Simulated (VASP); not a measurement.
The system is SrNbO3.

```xyz
5
Lattice="4.0697 0.0000 0.0000 0.0000 4.0697 0.0000 0.0000 0.0000 4.0697" Properties=species:S:1:pos:R:3 pbc="T T T"
Sr    2.0348    2.0348    2.0348
Nb    0.0000    0.0000    0.0000
O     2.0348    0.0000    0.0000
O     0.0000    2.0348    0.0000
O     0.0000    0.0000    2.0348
```

The cell was built by a generator and needn't be a form met in nature.

| Property | Result |
| --- | --- |
| Program | VASP 6.6.1 |
| Task | relaxation of cell and atoms |
| Functional | PBEsol |
| Potentials or basis | VASP PAW PBE potentials, release 64 (Sr_sv, Nb_sv, O) |
| Cutoff | 600 eV |
| k mesh | 8 × 8 × 8 |
| Occupations | gaussian, width 0.03 eV |
| Spin | no spin polarisation |

At the start: pressure -6.8 GPa; volume 13.48 Å³/atom.

Task: How do energy, volume and symmetry change on relaxing?

Result: Over 3 steps the energy falls by 11.4 meV/atom and the volume is 12.97 Å³/atom (-3.8 %); space group Pm-3m (No. 221, to 0.05 Å).

Step by step:
```tsv
step	energy change (eV)	largest force (eV/Å)	pressure (GPa)	volume (Å³)
1	0.0000	0.0000	-6.78	67.40
2	0.0217	0.0000	9.31	61.99
3	-0.0569	0.0000	-0.07	64.83
```

Final structure:
```xyz
5
Lattice="4.0173 0.0000 0.0000 0.0000 4.0173 0.0000 0.0000 0.0000 4.0173" Properties=species:S:1:pos:R:3 pbc="T T T"
Sr    2.0087    2.0087    2.0087
Nb    0.0000    0.0000    0.0000
O     2.0087    0.0000    0.0000
O     0.0000    2.0087    0.0000
O     0.0000    0.0000    2.0087
```

Caveat: the PAW data sets were made with another functional, which shifts forces and pressure a little; an odd number of electrons without spin polarisation forces a metal; a magnetic or distorted state may lie lower.

The PBEsol cell relaxation behind this (5 atoms in its input) took 1.8 min of wall time on one MPI rank of Intel Xeon 6975P-C (Granite Rapids). Command: `mpirun -np 1 vasp_std > vasp.out`. The host was shared with other jobs.
